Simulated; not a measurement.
# Rb2S: the cell at several levels of theory, part 2 of 2

Plane waves.

### Step 5. Relaxing with LDA

Start: the result of step 2.

Contents of input.yaml:

```yaml
crystal:
  lattice:
    - [0.0, 3.9172904553, 3.9172904553]
    - [3.9172904553, 0.0, 3.9172904553]
    - [3.9172904553, 3.9172904553, 0.0]
  atoms:
    - { symbol: S, position: [0.0, 0.0, 0.0] }
    - { symbol: Rb, position: [0.25, 0.25, 0.25] }
    - { symbol: Rb, position: [0.75, 0.75, 0.75] }
kpoints:
  mp_grid: { grid: [6, 6, 6] }
hamiltonian:
  xc: lda
scf:
  occupations: { method: fermi_dirac, width: 0.02 }
relax:
  f_tol: 0.005
  cell: {}
```

The run is started by

```
dft run input.yaml --threads 2 --pin off --max-ram 2211MiB --backend cpu --events-out ev --progress --plain --runs-dir out
```

What it wrote:

```text
Warning: RAYON_NUM_THREADS=2 ignored (pool sized by the plan → 2); use --threads N
Engine: dft, x86_64-unknown-linux-gnu
Pseudopotentials: kind: paw
Pseudopotential: S, paw, valence charge 6, recommended cutoff 420 eV (normal), S.paw
Pseudopotential: Rb, paw, valence charge 9, recommended cutoff 420 eV (normal), Rb.paw
Functional definition: SPW92
  exchange = slater_x
  correlation = pw_c
Crystal: 3 atoms, lattice volume = 120.223 Å³
Basis set: ecut = 420 eV, 2397 PW (Γ)
Bands: 16, of which v1, the nominal top of the filled ones, is band 12 counted from 1 (11 counted from 0)
Symmetry: 48 space group operations
Space group: Fm-3m (ITA 225), of the structure as read, at distance tolerance 4.9e-5 Å
k-points: 16 of 216
Non-local potential: S, projectors of the file, l = 0: 2, l = 1: 2, l = 2: 2
Non-local potential: Rb, projectors of the file, l = 0: 3, l = 1: 2, l = 2: 2
PAW form: soft (Blöchl's): semilocal exchange-correlation on the pseudo side does not see the compensation charge
PAW frozen core: S, regenerated for the run's functional, and the local potential with it (the file was generated under x = pbe(κ = 0.804, μ = 0.2195149727645171), c = pbe(β = 0.06672455060314922))
PAW frozen core: Rb, regenerated for the run's functional, and the local potential with it (the file was generated under x = pbe(κ = 0.804, μ = 0.2195149727645171), c = pbe(β = 0.06672455060314922))
PAW one-centre angular grid: S, 110 points (default); XC on 64 Gauss nodes
PAW one-centre angular grid: Rb, 110 points (default); XC on 64 Gauss nodes
Initial density: superposition of atomic densities (neutral atoms: chi_scale 0, normalization atom), corrected by the library's trained network
Initial wavefunctions: pseudopotential atomic-orbital guess
Functional: x = slater, c = lda
SCF iter   1: F=—  HF=-7214.216006 eV  |F-HF|=—  |Δ(HF+E_count)|=         —  Δρ=4.91e-3  dr2=4.40e-2  ethr=1.77e-3  ⟨swp⟩=8.3  Hψ=1567  notcnv=0
preconditioner: auto → none  [insulator: Δε(μ)=1.535 eV  Ē_g=11.779 eV  σ=0.020 eV  W_gap=1.00  n_scr=14 (ndim 8)  ℏωp=15.1 eV  f_vac=0.127  D(μ)=0.00/eV (n_scr^D=0)  ε∞_Penn≈2.7]
SCF iter   2: F=—  HF=-7214.209132 eV  |F-HF|=—  |Δ(HF+E_count)|=   6.87e-3  Δρ=2.92e-3  dr2=1.27e-2  ethr=1.83e-4  ⟨swp⟩=3.0  Hψ=539  notcnv=0
SCF iter   3: F=—  HF=-7214.205685 eV  |F-HF|=—  |Δ(HF+E_count)|=   3.45e-3  Δρ=1.31e-3  dr2=1.18e-3  ethr=5.30e-5  ⟨swp⟩=2.2  Hψ=385  notcnv=0
SCF iter   4: F=—  HF=-7214.205404 eV  |F-HF|=—  |Δ(HF+E_count)|=   2.81e-4  Δρ=1.79e-4  dr2=2.51e-5  ethr=4.93e-6  ⟨swp⟩=1.0  Hψ=256  notcnv=0
SCF iter   5: F=—  HF=-7214.205405 eV  |F-HF|=—  |Δ(HF+E_count)|=   2.93e-7  Δρ=2.01e-5  dr2=2.64e-7  ethr=1.05e-7  ⟨swp⟩=3.0  Hψ=449  notcnv=0
SCF iter   6: F=-7214.205405 eV  HF=-7214.205405 eV  |F-HF|=2.10e-9  |Δ(HF+E_count)|=   4.24e-8  Δρ=3.37e-6  dr2=8.61e-9  ethr=4.17e-10  ⟨swp⟩=5.0  Hψ=944  notcnv=0
SCF 1 converged in 6 iterations: F = -7214.205405 eV  dr2 = 8.61e-9
relax step   1: F+E_penalty+E_count = -7214.20540459 eV  Δ(F+E_penalty+E_count) = +0.000e0 eV  max|allowed force component| = 2.467e-17 eV/Å  Δτ_max = 0.0000 Å  P = -1.926 GPa  Ω = 120.223 Å³  (6 SCF iters, dr2 threshold 1.00e-7 eV, accepted)
Crystal: 3 atoms, lattice volume = 113.252 Å³
Basis set: ecut = 420 eV, 2229 PW (Γ)
Initial density: handed on by an earlier stage of this run
Initial wavefunctions: those handed on with the density
iter 1 solved again at ethr=5.56e-6 eV; its pass at ethr=3.10e-3 eV (dr2=1.34e-3 eV) is discarded
SCF iter   1: F=—  HF=-7214.272656 eV  |F-HF|=—  |Δ(HF+E_count)|=         —  Δρ=7.44e-4  dr2=1.36e-3  ethr=5.56e-6  ⟨swp⟩=3.1  Hψ=1939  notcnv=0
preconditioner: auto → none  [insulator: Δε(μ)=1.791 eV  Ē_g=11.887 eV  σ=0.020 eV  W_gap=1.00  n_scr=14 (ndim 8)  ℏωp=15.6 eV  f_vac=0.100  D(μ)=0.00/eV (n_scr^D=0)  ε∞_Penn≈2.7]
SCF iter   2: F=—  HF=-7214.272806 eV  |F-HF|=—  |Δ(HF+E_count)|=   1.50e-4  Δρ=4.55e-4  dr2=3.53e-4  ethr=5.56e-6  ⟨swp⟩=2.0  Hψ=320  notcnv=0
SCF iter   3: F=—  HF=-7214.272840 eV  |F-HF|=—  |Δ(HF+E_count)|=   3.38e-5  Δρ=2.00e-4  dr2=9.02e-5  ethr=1.47e-6  ⟨swp⟩=2.0  Hψ=320  notcnv=0
SCF iter   4: F=—  HF=-7214.272879 eV  |F-HF|=—  |Δ(HF+E_count)|=   3.95e-5  Δρ=3.83e-5  dr2=3.24e-6  ethr=3.76e-7  ⟨swp⟩=2.0  Hψ=304  notcnv=0
SCF iter   5: F=-7214.272882 eV  HF=-7214.272882 eV  |F-HF|=2.88e-8  |Δ(HF+E_count)|=   2.05e-6  Δρ=5.10e-6  dr2=5.20e-8  ethr=1.25e-9  ⟨swp⟩=3.1  Hψ=1030  notcnv=0
SCF 2 converged in 5 iterations: F = -7214.272882 eV  dr2 = 5.20e-8
relax step   2: F+E_penalty+E_count = -7214.27288157 eV  Δ(F+E_penalty+E_count) = -6.748e-2 eV  max|allowed force component| = 1.110e-16 eV/Å  Δτ_max = 0.0000 Å  P = -1.122 GPa  Ω = 113.252 Å³  energy of the carried Pulay correction = +1.203e-4 eV  (5 SCF iters, dr2 threshold 3.00e-7 eV, accepted)
Crystal: 3 atoms, lattice volume = 104.778 Å³
Basis set: ecut = 420 eV, 2085 PW (Γ)
iter 1 solved again at ethr=1.42e-5 eV; its pass at ethr=3.10e-3 eV (dr2=3.42e-3 eV) is discarded
SCF iter   1: F=—  HF=-7214.296601 eV  |F-HF|=—  |Δ(HF+E_count)|=         —  Δρ=1.21e-3  dr2=3.42e-3  ethr=1.42e-5  ⟨swp⟩=2.2  Hψ=1944  notcnv=0
preconditioner: auto → none  [insulator: Δε(μ)=1.950 eV  Ē_g=11.992 eV  σ=0.020 eV  W_gap=1.00  n_scr=14 (ndim 8)  ℏωp=16.2 eV  f_vac=0.092  D(μ)=0.00/eV (n_scr^D=0)  ε∞_Penn≈2.8]
SCF iter   2: F=—  HF=-7214.296525 eV  |F-HF|=—  |Δ(HF+E_count)|=   7.64e-5  Δρ=7.23e-4  dr2=8.26e-4  ethr=1.42e-5  ⟨swp⟩=2.1  Hψ=381  notcnv=0
SCF iter   3: F=—  HF=-7214.296461 eV  |F-HF|=—  |Δ(HF+E_count)|=   6.36e-5  Δρ=2.92e-4  dr2=1.36e-4  ethr=3.44e-6  ⟨swp⟩=2.0  Hψ=320  notcnv=0
SCF iter   4: F=—  HF=-7214.296541 eV  |F-HF|=—  |Δ(HF+E_count)|=   8.01e-5  Δρ=6.82e-5  dr2=7.61e-6  ethr=5.66e-7  ⟨swp⟩=2.0  Hψ=305  notcnv=0
SCF iter   5: F=-7214.296547 eV  HF=-7214.296547 eV  |F-HF|=1.10e-7  |Δ(HF+E_count)|=   5.37e-6  Δρ=8.52e-6  dr2=1.23e-7  ethr=1.25e-9  ⟨swp⟩=3.7  Hψ=1087  notcnv=0
SCF 3 converged in 5 iterations: F = -7214.296547 eV  dr2 = 1.23e-7
relax step   3: F+E_penalty+E_count = -7214.29654692 eV  Δ(F+E_penalty+E_count) = -2.367e-2 eV  max|allowed force component| = 1.820e-16 eV/Å  Δτ_max = 0.0000 Å  P = +0.339 GPa  Ω = 104.778 Å³  energy of the carried Pulay correction = +2.767e-4 eV  (5 SCF iters, dr2 threshold 3.00e-7 eV, accepted)
Crystal: 3 atoms, lattice volume = 106.630 Å³
iter 1 solved again at ethr=1.19e-6 eV; its pass at ethr=3.10e-3 eV (dr2=2.85e-4 eV) is discarded
SCF iter   1: F=—  HF=-7214.298230 eV  |F-HF|=—  |Δ(HF+E_count)|=         —  Δρ=2.96e-4  dr2=2.10e-4  ethr=1.19e-6  ⟨swp⟩=2.1  Hψ=1714  notcnv=0
preconditioner: auto → none  [insulator: Δε(μ)=1.894 eV  Ē_g=11.963 eV  σ=0.020 eV  W_gap=1.00  n_scr=14 (ndim 8)  ℏωp=16.1 eV  f_vac=0.102  D(μ)=0.00/eV (n_scr^D=0)  ε∞_Penn≈2.8]
SCF iter   2: F=—  HF=-7214.298225 eV  |F-HF|=—  |Δ(HF+E_count)|=   4.94e-6  Δρ=1.76e-4  dr2=5.14e-5  ethr=8.74e-7  ⟨swp⟩=2.0  Hψ=320  notcnv=0
SCF iter   3: F=—  HF=-7214.298219 eV  |F-HF|=—  |Δ(HF+E_count)|=   5.93e-6  Δρ=6.83e-5  dr2=7.12e-6  ethr=2.14e-7  ⟨swp⟩=2.0  Hψ=320  notcnv=0
SCF iter   4: F=-7214.298225 eV  HF=-7214.298224 eV  |F-HF|=1.48e-7  |Δ(HF+E_count)|=   4.98e-6  Δρ=1.03e-5  dr2=1.71e-7  ethr=1.20e-9  ⟨swp⟩=3.4  Hψ=1025  notcnv=0
SCF 4 converged in 4 iterations: F = -7214.298225 eV  dr2 = 1.71e-7
relax step   4: F+E_penalty+E_count = -7214.29822459 eV  Δ(F+E_penalty+E_count) = -1.678e-3 eV  max|allowed force component| = 1.742e-16 eV/Å  Δτ_max = 0.0000 Å  P = -0.037 GPa  Ω = 106.630 Å³  energy of the carried Pulay correction = +2.415e-4 eV  (4 SCF iters, dr2 threshold 2.88e-7 eV, accepted)
Initial wavefunctions: pseudopotential atomic-orbital guess (no wavefunctions were taken with the density)
iter 1 solved again at ethr=2.33e-8 eV; its pass at ethr=3.10e-3 eV (dr2=5.58e-6 eV) is discarded
SCF iter   1: F=—  HF=-7214.298015 eV  |F-HF|=—  |Δ(HF+E_count)|=         —  Δρ=5.16e-5  dr2=4.88e-7  ethr=2.33e-8  ⟨swp⟩=4.6  Hψ=2520  notcnv=0
preconditioner: auto → none  [insulator: Δε(μ)=1.899 eV  Ē_g=11.964 eV  σ=0.020 eV  W_gap=1.00  n_scr=14 (ndim 8)  ℏωp=16.1 eV  f_vac=0.102  D(μ)=0.00/eV (n_scr^D=0)  ε∞_Penn≈2.8]
SCF iter   2: F=—  HF=-7214.298016 eV  |F-HF|=—  |Δ(HF+E_count)|=   1.37e-6  Δρ=2.56e-5  dr2=1.25e-7  ethr=2.04e-9  ⟨swp⟩=1.1  Hψ=258  notcnv=0
SCF iter   3: F=—  HF=-7214.298017 eV  |F-HF|=—  |Δ(HF+E_count)|=   1.28e-7  Δρ=5.13e-6  dr2=6.10e-8  ethr=5.21e-10  ⟨swp⟩=2.0  Hψ=320  notcnv=0
SCF iter   4: F=—  HF=-7214.298017 eV  |F-HF|=—  |Δ(HF+E_count)|=   1.73e-8  Δρ=5.18e-7  dr2=1.87e-10  ethr=2.54e-10  ⟨swp⟩=2.0  Hψ=319  notcnv=0
SCF iter   5: F=-7214.298017 eV  HF=-7214.298017 eV  |F-HF|=1.27e-11  |Δ(HF+E_count)|=  7.91e-11  Δρ=1.41e-7  dr2=2.46e-11  ethr=1.00e-12  ⟨swp⟩=7.0  Hψ=1293  notcnv=0
SCF 5 converged in 5 iterations: F = -7214.298017 eV  dr2 = 2.46e-11
relax step   5: F+E_penalty+E_count = -7214.29801654 eV  Δ(F+E_penalty+E_count) = +2.080e-4 eV  max|allowed force component| = 1.465e-16 eV/Å  Δτ_max = 0.0000 Å  P = -0.037 GPa  Ω = 106.630 Å³  stress off target by 3.73e-2 GPa  SCF on the basis re-selected at this cell (its energy is not comparable with the rows above)  (5 SCF iters)
basis re-selected at this cell: Δ(F+E_penalty+E_count) = +2.080e-4 eV, ΔP = -0.000 GPa vs the last step (what re-selecting the basis moved, of the pressure what is left beyond the Pulay correction that the steps carried, after the strain that the cell walked since its last selection, with what the two solves' SCF thresholds leave and, on support functions, any second-order correction that the steps lacked; it is no measure of the basis error at this ecutwfc). The dense FFT grid was sized anew with the basis: this SCF ran on 36×36×36 points, the steps before it on 40×40×40, so part of this shift can come from that change (see relax.cell in the input reference). This SCF's stress stands 3.73e-2 GPa from its target on what of the cell is left free (relax.cell.stress_tol is 5.00e-2 GPa) and its largest allowed force component is 1.46e-16 eV/Å (relax.f_tol is 5.00e-3 eV/Å): within both
SCF converged after 5 iterations
Free energy (F): -7214.298017 eV
Harris-Foulkes:  -7214.298017 eV  (|F-HF|=1.27e-11)
Internal energy: -7214.298017 eV  (E = F + TS)
E sigma→0 (E₀):  -7214.298017 eV
Fermi energy:    4.549138 eV
--- Per-component energies (eV) ---
  E_band       = -161.255745
  E_kinetic    = 494.983412
  E_local      = -1246.347891  (includes V_loc(G=0)·N_el)
  E_nonlocal   = 384.393883
  E_hartree    = 326.725242
  E_xc         = -355.934592
  E_vxc        = -362.542149  (∫ρ·V_xc dr)
  E_paw        = -5615.987928  (= ΣΔE_a)
  E_vpaw       = -85.193466  (= ΣTr[D̂ρ^β])
  E_aug_tail   = -0.000001  (compensation charges beyond the density's cutoff)
  E_ewald      = -1202.825858
  E_core_change = 0.695716  (= ΣΔE_core)
  E_smearing   = -0.000000  (= −TS)
  E_closure    = 0.000000  (closes the sum)
  Σ components = -7214.298017   (vs F -7214.298017, Δ=0.00e0)
--- Forces (eV/Å), atoms counted from 1 ---
  atom   1  S     -0.00000000    -0.00000000    -0.00000000
  atom   2  Rb     0.00000000     0.00000000     0.00000000
  atom   3  Rb    -0.00000000    -0.00000000    -0.00000000
  max |Σ_I F_I| component: 3.24e-17 eV/Å
--- Stress (GPa, compression-positive) ---
       -0.037267       0.000000      -0.000000
        0.000000      -0.037267       0.000000
       -0.000000       0.000000      -0.037267
  P = ⅓ Tr σ = -0.0373 GPa (-0.373 kbar)
--- Relaxed structure (4 steps of the walk, 4 accepted, 1 SCFs on fresh bases) ---
  F+E_penalty+E_count = -7214.29801654 eV   max|allowed force component| = 1.465e-16 eV/Å   (the final SCF, on the basis selected at the relaxed cell)
  cell:  # Å, volume = 106.6303 Å³
    - [2.1336870387750277e-34, 3.7637167735949513, 3.7637167735949513]
    - [3.7637167735949513, 5.573063160979552e-34, 3.7637167735949513]
    - [3.7637167735949513, 3.7637167735949513, -1.9107645123358462e-34]
  atoms:
    - { symbol: S, position: [2.861121084368292e-34, -2.929405597121712e-34, -4.062928508828482e-34] }
    - { symbol: Rb, position: [0.25, 0.25, 0.25] }
    - { symbol: Rb, position: [0.75, 0.75, 0.75] }
```

Run time: 5.8 s. Hardware: 2 threads of Intel Xeon Platinum 8375C at 2.90GHz (Ice Lake), shared host; peak memory 0.4 GiB.

Ionic steps:

```csv
step,energy change (meV/atom),largest force (eV/Å),pressure (GPa),volume (Å³/atom)
1,0.0,0.0000,-1.93,40.074
2,-22.5,0.0000,-1.12,37.751
3,-30.4,0.0000,0.34,34.926
4,-30.9,0.0000,-0.04,35.543
5,-30.9,0.0000,-0.04,35.543
```

Step 5 solves the same cell on a plane-wave basis chosen anew, so the energy can jump there without a move.

The table lists every geometry solved, with passes on a fresh basis, whose energies don't compare exactly with the rows above.

|  | before | after | change |
| --- | --- | --- | --- |
| a (Å) | 7.835 | 7.527 | -3.92 % |
| volume (Å³/atom) | 40.074 | 35.543 | -11.31 % |
| shortest distance (Å) | 3.392 | 3.259 | -3.92 % |
| space group | Fm-3m | Fm-3m | same |

### Step 6. Relaxation with HSE06

It starts from the cell of step 3.

Contents of input.yaml:

```yaml
crystal:
  lattice:
    - [0.0, 3.8844790349, 3.8844790349]
    - [3.8844790349, 0.0, 3.8844790349]
    - [3.8844790349, 3.8844790349, 0.0]
  atoms:
    - { symbol: S, position: [0.0, 0.0, 0.0] }
    - { symbol: Rb, position: [0.25, 0.25, 0.25] }
    - { symbol: Rb, position: [0.75, 0.75, 0.75] }
kpoints:
  mp_grid: { grid: [4, 4, 4] }
hamiltonian:
  xc: hse06
scf:
  occupations: { method: fermi_dirac, width: 0.02 }
relax:
  f_tol: 0.005
  cell: {}
output:
  write_density: true
  write_potential: true
  elf: true
  volumetric_format: npy
```

The run is started by

```
dft run input.yaml --threads 2 --pin off --max-ram 2211MiB --backend cpu --events-out ev --progress --plain --runs-dir out
```

What it wrote, shortened:

```text
Warning: RAYON_NUM_THREADS=2 ignored (pool sized by the plan → 2); use --threads N
[...]
Pseudopotentials: kind: paw
Pseudopotential: S, paw, valence charge 6, recommended cutoff 420 eV (normal), S.paw
Pseudopotential: Rb, paw, valence charge 9, recommended cutoff 420 eV (normal), Rb.paw
Functional definition: HSE06
[...]
Crystal: 3 atoms, lattice volume = 117.227 Å³
Basis set: ecut = 420 eV, 2277 PW (Γ), exchange–correlation on 80×80×80 points (8 copies of the dense FFT grid, shifted against one another)
Bands: 16, of which v1, the nominal top of the filled ones, is band 12 counted from 1 (11 counted from 0)
Symmetry: 48 space group operations
Space group: Fm-3m (ITA 225), of the structure as read, at distance tolerance 4.9e-5 Å
k-points: 8 of 64
[...]
SCF iter   1: F=—  HF=-7439.803473 eV  |F-HF|=—  |Δ(HF+E_count)|=         —  Δρ=8.64e-4  dr2=8.95e-4  ethr=1.77e-3  ⟨swp⟩=12.1  Hψ=623  notcnv=0
[...]
  k-point 0: bands = ["-25.6364", "-25.5145", "-8.7259", "-8.7259", "-8.7259", "-8.3402", "-8.3402", "-8.3402", "-8.1244", "2.1481", "2.1481", "2.1481", "5.4333", "8.2964"]
[...]
  guard bands above this table: 2 of the run's 16 bands. The solve was not asked for them (output.publish_guard_bands: true or output.eigenvalues: true publishes all)
--- Relaxed structure (2 steps of the walk, 2 accepted, 1 SCFs on fresh bases) ---
  F+E_penalty+E_count = -7445.42027261 eV   max|allowed force component| = 9.175e-17 eV/Å   (the final SCF, on the basis selected at the relaxed cell)
  cell:  # Å, volume = 117.5427 Å³
    - [-4.060374588713673e-35, 3.887960863518845, 3.887960863518845]
    - [3.887960863518845, 1.6719189482938653e-35, 3.887960863518845]
    - [3.887960863518845, 3.887960863518845, -1.9107645123358462e-35]
  atoms:
    - { symbol: S, position: [6.206124520689497e-35, -4.88054452597912e-35, -6.412708415969038e-35] }
    - { symbol: Rb, position: [0.24999999999999997, 0.24999999999999997, 0.24999999999999997] }
    - { symbol: Rb, position: [0.7499999999999999, 0.7499999999999999, 0.7499999999999999] }
```

It took 43 s on 2 threads of Intel Xeon Platinum 8375C at 2.90GHz (Ice Lake), shared host; peak memory 1.2 GiB.

Step by step:

```csv
step,energy change (meV/atom),largest force (eV/Å),pressure (GPa),volume (Å³/atom)
1,0.0,0.0000,0.09,39.076
2,0.0,0.0000,0.04,39.181
3,0.0,0.0000,0.04,39.181
```

The table lists every geometry solved, with passes on a fresh basis, whose energies don't compare exactly with the rows above.

```
                       before   after   change
                a (Å)   7.769   7.776  +0.09 %
     volume (Å³/atom)  39.076  39.181  +0.27 %
shortest distance (Å)   3.364   3.367  +0.09 %
          space group   Fm-3m   Fm-3m     same
```

The maps below are laid out on this run's own conventional cell (a, b, c = 7.776, 7.776, 7.776 Å).

Density in a lattice plane of the grid's cell (edges 7.78 and 7.78 Å, at 0.250 of the third edge), which holds Rb.

Ten even steps from '0' (0.02 e/Å³) to '9' (2.09 e/Å³):
```
000000000000000000000000
000001110000000001110000
000025652000000025652000
000269996200000269996200
000388388300000388388300
000269996200000269996200
000025652000000025652000
000001110000000001110000
000000000000000000000000
000000000000000000000000
000000000000000000000000
000001110000000001110000
000025652000000025652000
000269996200000269996200
000388388300000388388300
000269996200000269996200
000025652000000025652000
000001110000000001110000
000000000000000000000000
000000000000000000000000
```
Columns run along the first of these edges and rows up along the second, over one cell in 24 and 20 even steps from the bottom left corner. Atoms in the plane (fractional): Rb at (0.25, 0.25), Rb at (0.75, 0.75), Rb at (0.25, 0.75), Rb at (0.75, 0.25).

ELF in the same plane.

Values, 12 rows by 12 columns:
```
0.20 0.04 0.20 0.49 0.20 0.04 0.20 0.04 0.20 0.49 0.20 0.04
0.02 0.20 0.85 0.83 0.85 0.20 0.02 0.20 0.85 0.83 0.85 0.20
0.01 0.49 0.83 0.00 0.83 0.49 0.01 0.49 0.83 0.00 0.83 0.49
0.02 0.20 0.85 0.83 0.85 0.20 0.02 0.20 0.85 0.83 0.85 0.20
0.20 0.04 0.20 0.49 0.20 0.04 0.20 0.04 0.20 0.49 0.20 0.04
0.49 0.20 0.02 0.01 0.02 0.20 0.49 0.20 0.02 0.01 0.02 0.20
0.20 0.04 0.20 0.49 0.20 0.04 0.20 0.04 0.20 0.49 0.20 0.04
0.02 0.20 0.85 0.83 0.85 0.20 0.02 0.20 0.85 0.83 0.85 0.20
0.01 0.49 0.83 0.00 0.83 0.49 0.01 0.49 0.83 0.00 0.83 0.49
0.02 0.20 0.85 0.83 0.85 0.20 0.02 0.20 0.85 0.83 0.85 0.20
0.20 0.04 0.20 0.49 0.20 0.04 0.20 0.04 0.20 0.49 0.20 0.04
0.49 0.20 0.02 0.01 0.02 0.20 0.49 0.20 0.02 0.01 0.02 0.20
```
Columns run along the first of these edges and rows up along the second, over one cell in 12 and 12 even steps from the bottom left corner. Atoms in the plane (fractional): Rb at (0.25, 0.25), Rb at (0.75, 0.75), Rb at (0.25, 0.75), Rb at (0.75, 0.25).

Both are smooth fields of the valence electrons: close to the nuclei they are not physical.

Maxima of ELF outside the ion cores: 0.87 in the shell around S, 0.9 Å from S.

### Step 7. All levels compared

What follows sums up all 2 parts.

```
 level  a (Å)  volume (Å³/atom)  space group  SCF geometries
   PBE  7.835            40.074        Fm-3m               5
r2SCAN  7.769            39.076        Fm-3m               4
PBEsol  7.674            37.662        Fm-3m               5
   LDA  7.527            35.543        Fm-3m               5
 HSE06  7.776            39.181        Fm-3m               3
```

In words: From the start to the first minimum the volume moved by +17.5 %. LDA gives the smallest cell and PBE the largest; they differ by 12.7 % in volume, a mean of 4.1 % in length. The meshes differ: PBE 6×6×6, r2SCAN 6×6×6, PBEsol 6×6×6, LDA 6×6×6, HSE06 4×4×4.
